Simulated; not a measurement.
Level of theory: DFT PBE, scalar-relativistic, plane waves, PAW. Settings: cutoff 420 eV, Γ-centred meshes spaced at most about 0.3 Å⁻¹, and about 0.25 Å⁻¹ or finer for metals (2π included), Gaussian smearing. No spin polarisation in the final relaxations.

These are static total energies at zero pressure.

Two relaxed structures of Al₃Ru₂:

A.

```yaml
crystal:
  lattice:
    - [5.43627, 0.00000, 0.00000]
    - [-2.71813, 4.70794, 0.00000]
    - [0.00000, 0.00000, 3.89209]
  atoms:
    - { symbol: Al, position: [0.50000, 0.00000, 0.00000] }
    - { symbol: Al, position: [0.00000, 0.50000, 0.00000] }
    - { symbol: Al, position: [0.50000, 0.50000, 0.00000] }
    - { symbol: Ru, position: [0.33333, 0.66667, 0.50000] }
    - { symbol: Ru, position: [0.66667, 0.33333, 0.50000] }
```

B.

```yaml
crystal:
  lattice:
    - [6.39584, 0.00000, 0.00000]
    - [-3.19792, 5.53896, 0.00000]
    - [0.00000, 0.00000, 4.53493]
  atoms:
    - { symbol: Al, position: [0.40951, 0.08825, 0.25000] }
    - { symbol: Al, position: [0.32125, 0.40951, 0.75000] }
    - { symbol: Al, position: [0.91175, 0.32125, 0.25000] }
    - { symbol: Al, position: [0.59049, 0.91175, 0.75000] }
    - { symbol: Al, position: [0.67875, 0.59049, 0.25000] }
    - { symbol: Al, position: [0.08825, 0.67875, 0.75000] }
    - { symbol: Ru, position: [0.00000, 0.00000, 0.00000] }
    - { symbol: Ru, position: [0.00000, 0.00000, 0.50000] }
    - { symbol: Ru, position: [0.33333, 0.66667, 0.25000] }
    - { symbol: Ru, position: [0.66667, 0.33333, 0.75000] }
```

Question: Which form is favoured at zero pressure, and by what margin per atom?

Answer: B is lower, by 85 meV/atom. A has space group P6/mmm (No. 191), 19.9 Å³/atom and no gap on its mesh; B has space group P6_3/m (No. 176), 16.1 Å³/atom and no gap. Counting all near atoms (those within 1.25 times the shortest distance at each site; a plus sign parts nearer from farther groups; a slash parts the counts of unlike sites), A has Al 8, Ru 6 and B has Al 9, Ru 2+6/3+6. The denser one is the lower, and pressure would at first widen the difference. Both come from invented guesses.

Cells relaxed within their symmetry can be saddle points.

Time and hardware: of two of the runs behind this (PBE cell relaxation; inputs of 5 to 10 atoms), the shorter took 2.9 min of wall time and the longer 3.1 min, on one thread of Intel Xeon at 2.5 GHz (Skylake/Cascade Lake). Launch command: `dft run input.yaml --threads 1 --pin off --max-ram 2560MiB --backend cpu --events-out ev --progress --plain --runs-dir out`. The hosts were shared, and the program was a development build.
